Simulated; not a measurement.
Calculated field gradients at the nuclei for LiTaO3 at a changed volume

The cell is an entry of the Crystallography Open Database (COD), relaxed with PBE at fixed cell and then changed (volume scaled by 1.02, ions relaxed).

Space group R3c:H (No. 161); a = 5.1874, c = 13.8719 Å, γ = 120.00°.

```csv
site,Wyckoff,site symmetry,x,y,z
Li,6a,3.,0.0000,0.0000,0.7136
Ta,6a,3.,0.0000,0.0000,0.9948
O,18b,1,0.6760,0.7154,0.5920
```

One atom of each set is listed; the run and its k-mesh use a cell of 10 atoms with edges of 5.51, 5.51, 5.51 Å.

Method: Kohn–Sham DFT, PBE, plane waves and PAW, scalar-relativistic, 420 eV cutoff, Γ-centred 7×7×7 k-points, Fermi–Dirac smearing 0.02 eV.

V_zz is the principal component of the electric field gradient with the largest magnitude, η = (V_xx − V_yy)/V_zz and C_Q = eQV_zz/h. ν_Q = 3|C_Q|/[2I(2I − 1)].

⁶Li: I = 1, Q = -0.8080 mb; Ta-181: I = 7/2, Q = 3170 mb; ¹⁷O: I = 5/2, Q = -25.58 mb. Quadrupole moments are those of Pyykkö's year-2017 table.

Problem. What field gradients does the calculation give at each kind of site?

Solution. 

```csv
site,atoms,first shell,C_Q (MHz),η,ν_Q (MHz)
Li,2,6 O at 2.06–2.32 Å,-0.002,0.00,0.003
Ta,2,6 O at 1.92–2.08 Å,280,0.00,20.0
O,6,"2 Ta at 1.92–2.08 Å, 2 Li at 2.06–2.32 Å; also 1 Li at 3.29 Å",-1.29,0.71,0.194
```

An axis of threefold or higher order runs through Li and Ta, so V_zz lies along it and η is zero.

Without spin–orbit coupling the gradients at and beside Ta can be off by some per cent, at some sites by more. With these PAW files V_zz is typically within 2 to 3 % of all-electron values, but misses above 10 % occur on Li, Ta.

Time and hardware: the run behind this (10 atoms in its input) took 10 s of wall time on 4 threads of Intel Xeon 6975P-C (Granite Rapids), with a peak memory of 0.61 GiB. Launch command: `dft run input.yaml --threads 4 --pin off --max-ram 8192MiB --backend cpu --events-out ev --progress --plain --runs-dir out`. The host was shared with other jobs. The program was a development build.
